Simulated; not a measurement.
`CCOCC` → `CCO` + `C=C` at 600 K and 1 bar (alkene loss).

Isolated molecules relaxed with PBE0-D4/def2-TZVP; ΔE leaves out vibrations. CCSD(T)/CBS is the MP2 limit (def2-TZVPP, def2-QZVPP) plus CCSD(T) − MP2 in def2-TZVPP, frozen cores. This one scheme is used for every species. Each species was taken in one conformer, which may not be the lowest.

```json
{"species": "`CCOCC`", "CCSD(T)/CBS energy (Eh)": "-233.39238", "H − E (kJ/mol)": "423.2", "S (J/(mol·K))": "433.8"}
{"species": "`CCO`", "CCSD(T)/CBS energy (Eh)": "-154.88256", "H − E (kJ/mol)": "250.6", "S (J/(mol·K))": "328.9"}
{"species": "`C=C`", "CCSD(T)/CBS energy (Eh)": "-78.48111", "H − E (kJ/mol)": "161.6", "S (J/(mol·K))": "257.2"}
```

H − E and S are ideal-gas, rigid-rotor, harmonic terms from PBE0-D4/def2-TZVP, for one conformer and one mirror image of each species. 1 Eh = 2625.50 kJ/mol, R = 8.31446 J/(mol·K).

**Question.** By hand: ΔE, ΔH, ΔS and ΔG.

**Answer.** ΔE = (-154.88256) + (-78.48111) − (-233.39238) = 0.02871 Eh = 75.4 kJ/mol. Δ(H − E) = 250.6 + 161.6 − 423.2 = -11.0, so ΔH = 64.4 kJ/mol. ΔS = 328.9 + 257.2 − 433.8 = 152.3 J/(mol·K). ΔG = 64.4 − 600 × (152.3)/1000 = -27.0 kJ/mol.

**Question.** By hand: the equilibrium constant, and the temperature at which ΔG would vanish if ΔH and ΔS stayed fixed.

**Answer.** log₁₀ K = −ΔG/(RT ln 10) = 2.4. ΔG = 0 at ΔH/ΔS = 423 K.

The number of gas molecules changes by +1, which sets the sign of ΔS. A doubt of 5 kJ/mol in ΔE shifts log₁₀ K by 0.4 here. Other conformers and mirror images would add mixing entropy, several J/(mol·K) or more a flexible species. Modes under 60 cm⁻¹, often nearly free rotors, make the harmonic entropy too high. These are equilibria of isolated gas molecules and say nothing of rates. Largest T1 diagnostic: 0.011 (customary marks: 0.02 for closed shells, 0.045 for open ones).

Wall times of runs on species here (6 to 15 atoms): PBE0-D4/def2-TZVPP single point (3 runs), 0.5 to 2.2 s each; PBE0-D4/def2-TZVP relaxation (3 runs), 2.9 to 16 s each; MP2/def2-QZVPP single point (2 runs), 15 to 19 s each; PBE0-D4/def2-TZVP vibrational analysis (3 runs), 12 s to 1.9 min each. They ran on 2 to 4 threads of AMD EPYC 7R13 or Intel Xeon 6975P-C (where recorded). Some hosts were shared with other jobs. The program was a development build.
